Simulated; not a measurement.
**Formation energy of FeS2 (CdI2-type structure)**

Level of theory: DFT, PBE, scalar-relativistic, collinear spin; plane waves to 420 eV with PAW datasets, 12×12×6 k-mesh, Gaussian smearing of 0.05 eV. The datasets are the program's generated set soft_2.

The start was a prototype's sites filled with these elements. The Crystallography Open Database lists the compound in space groups Pca21, Pnnm, Pa-3, so this is a trial structure.

It takes space group P-3m1 (No. 164, trigonal). Conventional cell: a = 3.205 Å, b = 3.205 Å, c = 6.799 Å, α = 90.00°, β = 90.00°, γ = 120.00°. Around Fe (site symmetry -3m) lie 6 S at 2.28 Å. Around S (site symmetry 3m) lie 3 Fe at 2.28 Å. (Shells end 15 % past the nearest neighbour.)

The elements were computed in their standard states with the same datasets, cutoff and functional. The compound's run is ferromagnetic, with site spin moments Fe 1.63; S 0.05 μB. Total energies depend on the potentials used, so only differences within one code and one set of settings carry meaning.

Energy of the relaxed cell (3 atoms, smearing extrapolated to zero): -6285.578 eV. Elements, in eV/atom: Fe -4480.485, S -902.059.

**Question.** What is the formation energy?

**Answer.** [-6285.578 − (1 × -4480.485 + 2 × -902.059)] / 3 = -0.32 eV/atom, or -31 kJ per mole of atoms.

The value is for 0 K, without zero-point energy. Uncorrected semilocal values for oxides, chalcogenides and halides often miss by tenths of an eV an atom. A negative value shows stability against the elements alone, not against other compounds or structures.

The run wasn't fully tested for a lower electronic state. Site moments are of spin, integrated over atomic spheres. The structure is built of weakly bound layers, and this functional has no dispersion term, so their spacing and all that hangs on it (volume, the soft elastic constants, low modes, dielectric constants) are poorly given.

Run time: the run behind this (3 atoms in its input, 3 SCF iterations) needed 36 s on 2 threads of Arm Neoverse V2, with a peak memory of 0.72 GiB. Command: `dft run input.yaml --threads 2 --pin off --max-ram 2662MiB --backend cpu --events-out ev --progress --plain --runs-dir out`. The host was shared, and the program was a development build.
